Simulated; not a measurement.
Input and command of a plane-wave DFT calculation:

```yaml
crystal:
  lattice:
    - [0.0, 3.291752689, 3.291752689]
    - [3.291752689, 0.0, 3.291752689]
    - [3.291752689, 3.291752689, 0.0]
  atoms:
    - { symbol: Nb, position: [0.5, 0.5, 0.5] }
    - { symbol: Nb, position: [0.25, 0.25, 0.25] }
    - { symbol: Nb, position: [0.75, 0.75, 0.75] }
    - { symbol: P, position: [0.0, 0.0, 0.0] }
basis:
  ecutwfc: 500
kpoints:
  mp_grid: { grid: [4, 4, 4] }
hamiltonian:
  xc: r2scan
scf:
  occupations: { method: gaussian, width: 0.1 }
  lower_state_search: "off"
output:
  forces: true
  stress: true
  eigenvalues: true
relax:
  adjacent_minimum: "off"
  f_tol: 0.04
  max_steps: 70
  cell: { stress_tol: 0.4 }
```

```bash
dft run input.yaml --threads 1 --pin off --max-ram 3072MiB --backend cpu --events-out ev --progress --plain --runs-dir out
```

Processor: Arm Neoverse V1, 1 thread, on a host shared with other jobs.

Problem. Estimate time, memory and problem size.

Solution. About 20 s on 1 thread of Arm Neoverse V1, with other jobs on the host, peak memory 0.52 GiB. It solves 27 bands at 8 k points (the mesh reduced by symmetry) with about 1639 plane waves (on the last cell), in 32 SCF iterations over 5 ionic steps.
